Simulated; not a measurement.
Level of theory: DFT PBE, scalar-relativistic, plane waves, PAW. Cutoff 420 eV, Γ-centred meshes of about 0.25 Å⁻¹ or finer for metals and 0.3 Å⁻¹ for insulators (2π included), Gaussian smearing. No spin polarisation.

Structures of Bi2Se5, relaxed with PBE:

A.

```
Bi Se
1.0
     4.08989    0.00000    0.00000
    -2.04494    3.54195    0.00000
     0.00000    0.00000   15.96771
Bi Se
2 5
Cartesian
  2.0449 1.1806 13.9752
  0.0000 2.3613 1.9925
  0.0000 2.3613 12.3578
  0.0000 0.0000 6.8896
  0.0000 0.0000 9.0781
  2.0449 1.1806 3.6099
  0.0000 0.0000 0.0000
```

B.

```
Bi Se
1.0
    -3.68161    3.68161    3.88388
     3.68161   -3.68161    3.88388
     3.68161    3.68161   -3.88388
Bi Se
2 5
Direct
  0.25000 0.75000 0.50000
  0.75000 0.25000 0.50000
  0.70532 0.20936 0.91468
  0.29468 0.79064 0.08532
  0.79064 0.70532 0.49596
  0.20936 0.29468 0.50404
  0.00000 0.00000 0.00000
```

With PBE the energies per atom relative to A are: B +65 meV.

Question: Does r2SCAN, as single points on these cells at 500 eV, keep the order?

Answer: The order stays A < B.

```
cell  group  coarse PBE screen (meV/atom, to 10)  PBE, fine mesh (meV/atom)  r2SCAN at the PBE cell (meV/atom)  r2SCAN pressure (GPa)  gap PBE (eV)  gap r2SCAN (eV)
   A  P-3m1                                    0                          0                                  0                   -1.2          0.00             0.00
   B   I4/m                                   70                         65                                 82                   -1.1          0.00             0.16
```

Energies count from A, gaps are read on the mesh, and pressure is positive in compression.

No dispersion correction is applied, so the spacing and binding between layers, chains or molecules are poorly described (P-3m1), and this can change margins and order among such cells. These runs have no spin–orbit coupling, which can matter for Bi. The zero gap of I4/m may come from the functional, which often closes small gaps, or the cell may be a true semimetal. A has imaginary phonons (to 83i cm⁻¹), so it is a saddle point at this level. A kick in its own cell came back all the same. Other cells relaxed within their symmetry can be saddle points.

Wall-clock times, where recorded: r2SCAN single point (2 runs, 7 atoms), 86 s to 1.7 min each on one thread; PBE cell relaxation (2 runs, 7 atoms), 4.2 to 7.8 min each on one thread; PBE phonon run, 27 min on 3 threads. They ran on Intel Xeon at 2.5 GHz (Skylake/Cascade Lake). Launch command of the longest: `dft run input.yaml --threads 3 --pin off --max-ram 7680MiB --backend cpu --events-out ev --progress --plain --runs-dir out`. The times give a sense of scale, and aren't a controlled comparison. The hosts were shared, so the times are rough. The program was a development build.
